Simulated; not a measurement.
**Rocksalt alloy of MgO and CdO (8 of 32 Mg sites exchanged), 64 atoms**

PAW, plane waves. PBEsol relaxation of volume and atoms (shape held) at the single k point (¼, ¼, ¼) without its symmetry partners; single points on the relaxed atoms at the Γ point alone, onto which points of the small cell's zone fold. Arrangement: quasirandom. No spin–orbit coupling unless named.

Relaxed structure:

```yaml
crystal:
  lattice:
    - [8.72954, 0.00000, 0.00000]
    - [0.00000, 8.72954, 0.00000]
    - [0.00000, 0.00000, 8.72954]
  atoms:
    - { symbol: O, position: [0.24931, 0.00268, 0.00208] }
    - { symbol: O, position: [0.25880, 0.00117, 0.49754] }
    - { symbol: O, position: [0.23865, 0.49869, 0.01339] }
    - { symbol: O, position: [0.25051, 0.49961, 0.48715] }
    - { symbol: O, position: [0.75181, 0.01651, 0.00053] }
    - { symbol: O, position: [0.72849, 0.00087, 0.49959] }
    - { symbol: O, position: [0.76409, 0.48815, 0.00159] }
    - { symbol: O, position: [0.75294, 0.49856, 0.49679] }
    - { symbol: O, position: [0.00514, 0.25060, 0.00016] }
    - { symbol: O, position: [0.01512, 0.26250, 0.50130] }
    - { symbol: O, position: [0.01456, 0.75039, 0.99992] }
    - { symbol: O, position: [0.01613, 0.73819, 0.50082] }
    - { symbol: O, position: [0.49494, 0.23889, 0.99916] }
    - { symbol: O, position: [0.48492, 0.25002, 0.50003] }
    - { symbol: O, position: [0.48463, 0.76440, 0.99898] }
    - { symbol: O, position: [0.48360, 0.75055, 0.49980] }
    - { symbol: O, position: [0.01294, 0.99945, 0.23847] }
    - { symbol: O, position: [0.01214, 0.00004, 0.76263] }
    - { symbol: O, position: [0.00083, 0.50046, 0.25027] }
    - { symbol: O, position: [0.99002, 0.50079, 0.75024] }
    - { symbol: O, position: [0.48585, 0.99989, 0.24958] }
    - { symbol: O, position: [0.48696, 0.00014, 0.74923] }
    - { symbol: O, position: [0.50003, 0.50082, 0.26168] }
    - { symbol: O, position: [0.51286, 0.50099, 0.73559] }
    - { symbol: O, position: [0.24976, 0.25080, 0.24822] }
    - { symbol: O, position: [0.24980, 0.23976, 0.75237] }
    - { symbol: O, position: [0.24977, 0.74978, 0.24931] }
    - { symbol: O, position: [0.24995, 0.76153, 0.75076] }
    - { symbol: O, position: [0.75012, 0.26392, 0.23684] }
    - { symbol: O, position: [0.75077, 0.26347, 0.76385] }
    - { symbol: O, position: [0.74975, 0.73459, 0.24810] }
    - { symbol: O, position: [0.75013, 0.73648, 0.75104] }
    - { symbol: Mg, position: [0.00743, 0.00323, 0.00049] }
    - { symbol: Mg, position: [0.00133, 0.49866, 0.00222] }
    - { symbol: Mg, position: [0.00341, 0.50018, 0.49759] }
    - { symbol: Mg, position: [0.49120, 0.00280, 0.00027] }
    - { symbol: Mg, position: [0.48946, 0.00083, 0.49941] }
    - { symbol: Mg, position: [0.49646, 0.50000, 0.49761] }
    - { symbol: Mg, position: [0.24865, 0.24736, 0.00231] }
    - { symbol: Mg, position: [0.25087, 0.25057, 0.49722] }
    - { symbol: Mg, position: [0.24871, 0.75505, 0.00239] }
    - { symbol: Mg, position: [0.25065, 0.75027, 0.49715] }
    - { symbol: Mg, position: [0.75307, 0.25316, 0.00030] }
    - { symbol: Mg, position: [0.25055, 0.00108, 0.24815] }
    - { symbol: Mg, position: [0.25065, 0.00099, 0.75231] }
    - { symbol: Mg, position: [0.24869, 0.49981, 0.25105] }
    - { symbol: Mg, position: [0.75274, 0.49795, 0.24949] }
    - { symbol: Mg, position: [0.75257, 0.49827, 0.75013] }
    - { symbol: Mg, position: [0.00517, 0.25541, 0.24523] }
    - { symbol: Mg, position: [0.00342, 0.25359, 0.75514] }
    - { symbol: Mg, position: [0.00794, 0.74521, 0.24706] }
    - { symbol: Mg, position: [0.00616, 0.74743, 0.75292] }
    - { symbol: Mg, position: [0.49477, 0.25072, 0.24959] }
    - { symbol: Mg, position: [0.49670, 0.24807, 0.74997] }
    - { symbol: Mg, position: [0.49175, 0.75021, 0.25220] }
    - { symbol: Mg, position: [0.49377, 0.75329, 0.74693] }
    - { symbol: Cd, position: [0.00313, 0.00033, 0.50039] }
    - { symbol: Cd, position: [0.50139, 0.50021, 0.00037] }
    - { symbol: Cd, position: [0.74865, 0.25254, 0.50030] }
    - { symbol: Cd, position: [0.75111, 0.75050, 0.99971] }
    - { symbol: Cd, position: [0.74842, 0.74719, 0.49965] }
    - { symbol: Cd, position: [0.25012, 0.50032, 0.74899] }
    - { symbol: Cd, position: [0.74824, 0.00160, 0.24790] }
    - { symbol: Cd, position: [0.74854, 0.00197, 0.75230] }
```

**Question.** What are the mean bond lengths by pair (pairs within 1.2 times the sum of covalent radii, less contacts 15 % beyond the pair's median; cation–cation pairs of compounds aside; long ionic contacts are cut short by that bound)?

**Answer.** Cd–O 2.272 ± 0.055 Å (standard deviation, 48 bonds); Mg–O 2.155 ± 0.060 Å (standard deviation, 144 bonds).

**Question.** What gap lies between the top filled and the lowest empty level in the single points?

**Answer.** HSE06 3.38 eV (4.6 min on 7 threads of Neoverse-V2).
